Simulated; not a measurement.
This is a relaxation of cell and atoms with the program on MoSeS on the sites of LiBC (No. 194); the level of theory is PBEsol. It starts from a supercell of the PBEsol minimum, slightly strained and with each coordinate displaced at random by about 0.06 Å.

```yaml
crystal:
  lattice:
    - [4.3320587696, 0.0024170481, -0.0020465517]
    - [-2.1639361654, 3.8143834046, 0.0562616011]
    - [-0.0026922377, 0.0839074554, 5.7581020788]
  atoms:
    - { symbol: Mo, position: [-0.0140844781, -0.0017227842, -0.010624661] }
    - { symbol: Mo, position: [0.0393757369, -0.0062394421, 0.5020215976] }
    - { symbol: Se, position: [0.3319559204, 0.6570395479, 0.2332616145] }
    - { symbol: Se, position: [0.6757938443, 0.3339054682, 0.7402165792] }
    - { symbol: S, position: [0.3243891807, 0.686229453, 0.7390658064] }
    - { symbol: S, position: [0.6948671882, 0.3322439119, 0.2319465919] }
kpoints:
  mp_grid: { grid: [6, 6, 4] }
hamiltonian:
  xc: pbesol
scf:
  occupations: { method: fermi_dirac, width: 0.05 }
relax:
  f_tol: 0.01
  cell: {}
  max_steps: 120
```

Of the 74 recorded frames of the trajectory, 22 are shown, each with fractional positions and then forces in eV/Å along x, y and z. Some frames, the last among them, repeat a geometry solved again on a basis re-selected at its cell; pressure is positive in compression.

Step 1: energy 0.0 meV/atom from step 1, largest force component 1.344 eV/Å, pressure +0.58 GPa; a = 4.332 Å, b = 4.386 Å, c = 5.759 Å, α = 88.53°, β = 90.05°, γ = 119.53°
```
Mo 0.9859 0.9983 0.9894    -0.944   0.000  -0.037
Mo 0.0394 0.9938 0.5020     1.344  -0.215   0.060
Se 0.3320 0.6570 0.2333     0.294   0.190   0.330
Se 0.6758 0.3339 0.7402    -0.421   0.094  -0.135
S  0.3244 0.6862 0.7391    -0.231   0.359  -0.175
S  0.6949 0.3322 0.2319    -0.041  -0.427  -0.044
```

Step 2: energy -144.1 meV/atom from step 1, largest force component 1.462 eV/Å, pressure +0.50 GPa; a = 4.372 Å, b = 4.347 Å, c = 5.695 Å, α = 87.72°, β = 89.04°, γ = 117.32°
```
Mo 0.9445 0.9917 0.9853    -1.197  -0.447   0.011
Mo 0.0862 0.9985 0.4961     1.462   0.381  -0.432
Se 0.3294 0.6493 0.2419     0.036   0.229   0.199
Se 0.6742 0.3447 0.7360    -0.245   0.173  -0.078
S  0.3194 0.6959 0.7422    -0.512   0.535   0.399
S  0.6987 0.3214 0.2344     0.456  -0.870  -0.099
```

Step 3: energy -290.6 meV/atom from step 1, largest force component 0.977 eV/Å, pressure +0.19 GPa; a = 4.469 Å, b = 4.348 Å, c = 5.652 Å, α = 86.63°, β = 88.23°, γ = 116.46°
```
Mo 0.8959 0.9663 0.9791    -0.377  -0.707  -0.183
Mo 0.1350 0.0214 0.4845     0.625   0.414  -0.695
Se 0.3283 0.6393 0.2465     0.247   0.173   0.365
Se 0.6742 0.3610 0.7347    -0.116   0.554  -0.338
S  0.3125 0.7100 0.7560    -0.677   0.543   0.745
S  0.7064 0.3033 0.2351     0.298  -0.977   0.107
```

Step 4: energy -421.7 meV/atom from step 1, largest force component 0.977 eV/Å, pressure +2.99 GPa; a = 4.545 Å, b = 4.344 Å, c = 5.570 Å, α = 84.95°, β = 87.64°, γ = 114.96°
```
Mo 0.8508 0.9298 0.9715     0.433  -0.117  -0.419
Mo 0.1792 0.0485 0.4672    -0.447  -0.883  -0.402
Se 0.3283 0.6261 0.2567     0.068   0.595   0.239
Se 0.6792 0.3897 0.7260     0.366   0.584  -0.567
S  0.3036 0.7375 0.7779    -0.726   0.214   0.977
S  0.7111 0.2698 0.2366     0.305  -0.393   0.172
```

Step 5: energy -525.5 meV/atom from step 1, largest force component 1.027 eV/Å, pressure +2.00 GPa; a = 4.531 Å, b = 4.346 Å, c = 5.595 Å, α = 83.37°, β = 87.21°, γ = 112.50°
```
Mo 0.8400 0.9146 0.9625     0.317   0.030  -0.085
Mo 0.1816 0.0464 0.4580    -0.902  -1.027  -0.073
Se 0.3319 0.6255 0.2647     0.019   0.445   0.340
Se 0.6908 0.4092 0.7097     0.583   0.553  -0.485
S  0.2917 0.7594 0.8028    -0.716   0.150   0.239
S  0.7164 0.2464 0.2382     0.699  -0.151   0.065
```

Step 6: energy -641.2 meV/atom from step 1, largest force component 0.826 eV/Å, pressure +1.95 GPa; a = 4.439 Å, b = 4.360 Å, c = 5.641 Å, α = 80.87°, β = 87.27°, γ = 109.11°
```
Mo 0.8397 0.9061 0.9579    -0.826  -0.327   0.544
Mo 0.1548 0.0285 0.4525    -0.657  -0.180  -0.249
Se 0.3370 0.6310 0.2755     0.072  -0.274   0.376
Se 0.7115 0.4300 0.6899     0.487   0.687  -0.003
S  0.2776 0.7833 0.8201     0.568   0.162  -0.694
S  0.7317 0.2226 0.2401     0.356  -0.067   0.027
```

Step 7: energy -731.5 meV/atom from step 1, largest force component 0.728 eV/Å, pressure +1.30 GPa; a = 4.404 Å, b = 4.362 Å, c = 5.662 Å, α = 78.29°, β = 87.14°, γ = 105.71°
```
Mo 0.8247 0.8761 0.9684    -0.383  -0.255   0.676
Mo 0.1408 0.0284 0.4492    -0.373  -0.251  -0.292
Se 0.3245 0.6315 0.2815    -0.024  -0.463   0.407
Se 0.7445 0.4448 0.6850     0.203   0.380  -0.063
S  0.2920 0.8046 0.8201     0.668   0.542  -0.728
S  0.7258 0.2162 0.2316    -0.091   0.047   0.000
```

Step 8: energy -811.4 meV/atom from step 1, largest force component 0.610 eV/Å, pressure +1.27 GPa; a = 4.348 Å, b = 4.359 Å, c = 5.709 Å, α = 75.31°, β = 87.64°, γ = 102.00°
```
Mo 0.8163 0.8484 0.9870     0.601  -0.142  -0.362
Mo 0.1211 0.0171 0.4427     0.234   0.105   0.074
Se 0.3087 0.6218 0.2867    -0.092  -0.610   0.252
Se 0.7744 0.4629 0.6825    -0.164   0.004   0.165
S  0.3234 0.8413 0.8119    -0.273   0.609  -0.164
S  0.7084 0.2100 0.2250    -0.305   0.034   0.035
```

Step 9: energy -847.3 meV/atom from step 1, largest force component 1.294 eV/Å, pressure +1.66 GPa; a = 4.276 Å, b = 4.405 Å, c = 5.775 Å, α = 72.71°, β = 88.64°, γ = 99.21°
```
Mo 0.8128 0.8250 0.9922     1.223   0.139  -0.554
Mo 0.1187 0.0069 0.4354     0.593  -0.116   0.817
Se 0.2958 0.6034 0.2917    -0.036  -0.415   0.008
Se 0.7911 0.4811 0.6860    -0.310  -0.162   0.448
S  0.3441 0.8914 0.8102    -1.294   0.472  -0.734
S  0.6898 0.1937 0.2205    -0.177   0.082   0.016
```

Step 10: energy -892.7 meV/atom from step 1, largest force component 0.833 eV/Å, pressure -0.74 GPa; a = 4.255 Å, b = 4.492 Å, c = 5.796 Å, α = 71.51°, β = 89.94°, γ = 98.85°
```
Mo 0.8234 0.8215 0.9895     0.644   0.226  -0.477
Mo 0.1203 0.9907 0.4362     0.374  -0.220   0.163
Se 0.2904 0.5846 0.2908    -0.398   0.070  -0.117
Se 0.7908 0.4893 0.7001    -0.056  -0.214   0.393
S  0.3501 0.9356 0.7975    -0.833   0.326  -0.082
S  0.6773 0.1798 0.2217     0.269  -0.188   0.121
```

Step 11: energy -922.8 meV/atom from step 1, largest force component 0.542 eV/Å, pressure +0.56 GPa; a = 4.231 Å, b = 4.554 Å, c = 5.775 Å, α = 70.98°, β = 90.71°, γ = 99.69°
```
Mo 0.8358 0.8323 0.9796    -0.492   0.532  -0.038
Mo 0.1219 0.9714 0.4340     0.014   0.092   0.079
Se 0.2823 0.5719 0.2858    -0.269  -0.055  -0.542
Se 0.7894 0.4911 0.7159     0.191  -0.354   0.129
S  0.3451 0.9756 0.7890     0.307   0.177   0.327
S  0.6777 0.1593 0.2316     0.248  -0.393   0.046
```

Step 64: energy -1418.1 meV/atom from step 1, largest force component 0.050 eV/Å, pressure +0.10 GPa; a = 3.200 Å, b = 6.298 Å, c = 5.801 Å, α = 91.58°, β = 90.04°, γ = 90.20°
```
Mo 0.7587 0.8557 0.9333     0.004  -0.026  -0.024
Mo 0.2589 0.8322 0.5424    -0.007   0.044   0.029
Se 0.2576 0.6113 0.1586     0.003  -0.050   0.004
Se 0.7573 0.5485 0.6480    -0.001  -0.023  -0.020
S  0.2602 0.1128 0.8321    -0.002   0.030   0.004
S  0.7597 0.0410 0.3216     0.004   0.025   0.008
```

Step 65: energy -1418.4 meV/atom from step 1, largest force component 0.055 eV/Å, pressure -0.22 GPa; a = 3.193 Å, b = 6.386 Å, c = 5.790 Å, α = 90.67°, β = 90.02°, γ = 90.17°
```
Mo 0.7586 0.8549 0.9335     0.008  -0.033  -0.040
Mo 0.2590 0.8331 0.5423     0.002  -0.039   0.020
Se 0.2572 0.6117 0.1622    -0.006   0.055  -0.004
Se 0.7575 0.5520 0.6519    -0.010   0.047  -0.010
S  0.2600 0.1097 0.8280     0.004  -0.014   0.011
S  0.7599 0.0401 0.3181     0.003  -0.017   0.023
```

Step 66: energy -1418.5 meV/atom from step 1, largest force component 0.019 eV/Å, pressure +0.02 GPa; a = 3.193 Å, b = 6.390 Å, c = 5.785 Å, α = 90.87°, β = 90.01°, γ = 90.10°
```
Mo 0.7588 0.8547 0.9330    -0.005   0.017   0.019
Mo 0.2587 0.8327 0.5425    -0.001   0.011  -0.006
Se 0.2581 0.6128 0.1612    -0.001  -0.004  -0.003
Se 0.7578 0.5520 0.6506     0.002  -0.005  -0.002
S  0.2596 0.1096 0.8292     0.002  -0.014   0.006
S  0.7593 0.0397 0.3195     0.003  -0.006  -0.014
```

Step 67: energy -1418.5 meV/atom from step 1, largest force component 0.004 eV/Å, pressure 0.00 GPa; a = 3.193 Å, b = 6.389 Å, c = 5.788 Å, α = 90.93°, β = 90.00°, γ = 90.07°
```
Mo 0.7587 0.8547 0.9331     0.001  -0.002  -0.001
Mo 0.2588 0.8328 0.5425     0.000  -0.004  -0.001
Se 0.2581 0.6127 0.1610     0.001   0.000   0.000
Se 0.7581 0.5521 0.6502    -0.001   0.002  -0.001
S  0.2593 0.1095 0.8296    -0.001   0.003   0.001
S  0.7593 0.0396 0.3194    -0.001   0.002   0.001
```

Step 68: energy -1420.0 meV/atom from step 1, largest force component 0.005 eV/Å, pressure +0.11 GPa; a = 3.193 Å, b = 6.389 Å, c = 5.788 Å, α = 90.93°, β = 90.00°, γ = 90.07°
```
Mo 0.7587 0.8547 0.9331     0.001  -0.001  -0.001
Mo 0.2588 0.8328 0.5425     0.000  -0.005  -0.001
Se 0.2581 0.6127 0.1610     0.001   0.000   0.000
Se 0.7581 0.5521 0.6502    -0.001   0.004   0.000
S  0.2593 0.1095 0.8296    -0.001   0.001   0.001
S  0.7593 0.0396 0.3194    -0.001   0.001   0.001
```

Step 69: energy -1420.5 meV/atom from step 1, largest force component 0.020 eV/Å, pressure +0.05 GPa; a = 3.189 Å, b = 6.484 Å, c = 5.780 Å, α = 91.37°, β = 90.01°, γ = 90.17°
```
Mo 0.7588 0.8548 0.9333     0.000  -0.013   0.007
Mo 0.2588 0.8323 0.5426    -0.002   0.016  -0.014
Se 0.2575 0.6155 0.1586    -0.005   0.020   0.012
Se 0.7573 0.5555 0.6487    -0.002   0.002  -0.007
S  0.2601 0.1064 0.8313     0.005  -0.015  -0.004
S  0.7599 0.0370 0.3214     0.003  -0.009   0.005
```

Step 70: energy -1420.5 meV/atom from step 1, largest force component 0.054 eV/Å, pressure +0.08 GPa; a = 3.188 Å, b = 6.608 Å, c = 5.780 Å, α = 91.79°, β = 90.03°, γ = 90.25°
```
Mo 0.7589 0.8535 0.9335    -0.016   0.054   0.002
Mo 0.2587 0.8330 0.5426     0.011  -0.035  -0.003
Se 0.2572 0.6198 0.1578    -0.004  -0.022  -0.045
Se 0.7565 0.5608 0.6449     0.006  -0.049   0.034
S  0.2608 0.1009 0.8343    -0.002   0.042   0.003
S  0.7602 0.0334 0.3229     0.005   0.010   0.009
```

Step 71: energy -1420.7 meV/atom from step 1, largest force component 0.024 eV/Å, pressure 0.00 GPa; a = 3.185 Å, b = 6.621 Å, c = 5.779 Å, α = 91.67°, β = 90.00°, γ = 90.17°
```
Mo 0.7588 0.8544 0.9334     0.001  -0.008  -0.004
Mo 0.2588 0.8322 0.5427     0.000   0.004  -0.015
Se 0.2574 0.6202 0.1570     0.001  -0.003   0.024
Se 0.7572 0.5606 0.6474    -0.001   0.006  -0.001
S  0.2602 0.1013 0.8326     0.001  -0.006  -0.007
S  0.7599 0.0327 0.3228    -0.001   0.007   0.004
```

Step 72: energy -1420.7 meV/atom from step 1, largest force component 0.002 eV/Å, pressure 0.00 GPa; a = 3.186 Å, b = 6.616 Å, c = 5.778 Å, α = 91.61°, β = 90.00°, γ = 90.08°
```
Mo 0.7588 0.8543 0.9333     0.000   0.001   0.002
Mo 0.2587 0.8323 0.5425     0.000   0.000  -0.001
Se 0.2581 0.6200 0.1576     0.000   0.001   0.001
Se 0.7580 0.5605 0.6476     0.001  -0.001   0.000
S  0.2595 0.1013 0.8322     0.000  -0.001  -0.001
S  0.7593 0.0331 0.3226     0.000   0.000  -0.001
```

Step 73: energy -1420.7 meV/atom from step 1, largest force component 0.002 eV/Å, pressure -0.01 GPa; a = 3.186 Å, b = 6.609 Å, c = 5.778 Å, α = 91.56°, β = 90.00°, γ = 90.05°
```
Mo 0.7588 0.8543 0.9333     0.000   0.000   0.001
Mo 0.2587 0.8323 0.5425     0.000   0.000   0.002
Se 0.2583 0.6197 0.1578     0.000   0.001  -0.001
Se 0.7582 0.5603 0.6479     0.001   0.000  -0.001
S  0.2592 0.1015 0.8320    -0.001   0.000   0.000
S  0.7591 0.0333 0.3224     0.000  -0.001  -0.001
```

Step 74: energy -1420.8 meV/atom from step 1, largest force component 0.002 eV/Å, pressure -0.01 GPa; a = 3.186 Å, b = 6.609 Å, c = 5.778 Å, α = 91.56°, β = 90.00°, γ = 90.05°
```
Mo 0.7588 0.8543 0.9333     0.000   0.000   0.001
Mo 0.2587 0.8323 0.5425     0.000   0.000   0.002
Se 0.2583 0.6197 0.1578     0.000   0.002  -0.001
Se 0.7582 0.5603 0.6479     0.001   0.000  -0.001
S  0.2592 0.1015 0.8320    -0.001  -0.001   0.000
S  0.7591 0.0333 0.3224     0.000  -0.001  -0.001
```

The walk took 70 steps, besides SCFs solved again on a fresh basis, and changed the volume by +27.8 %. The last SCF, on a fresh basis, lies 1421 meV an atom below the first. Final cell: the symmetry is Pm (No. 6, monoclinic); a = 5.778 Å, b = 3.186 Å, c = 6.609 Å, β = 91.6° in the conventional setting, 20.27 Å³ an atom. Mo has 3 S at 2.37–2.51 Å and 3 Se at 2.51–2.60 Å and 2 Mo at 2.76 Å; Mo has 3 S at 2.41–2.45 Å and 3 Se at 2.49–2.60 Å and 2 Mo at 2.76 Å; Se has 3 Mo at 2.60 Å; Se has 3 Mo at 2.49–2.51 Å; S has 3 Mo at 2.37–2.41 Å; S has 3 Mo at 2.45–2.51 Å.

Run as `dft run input.yaml --threads 2 --pin off --max-ram 2211MiB --backend cpu --events-out ev --progress --plain --runs-dir out`. It took 24 min on 2 threads of Arm Neoverse V1, with other jobs on the host, load about 0.9 per core; peak host memory 0.59 GiB.

The cell comes from a prototype generator: it can be a known phase or a hypothetical one. Spin polarisation is off.
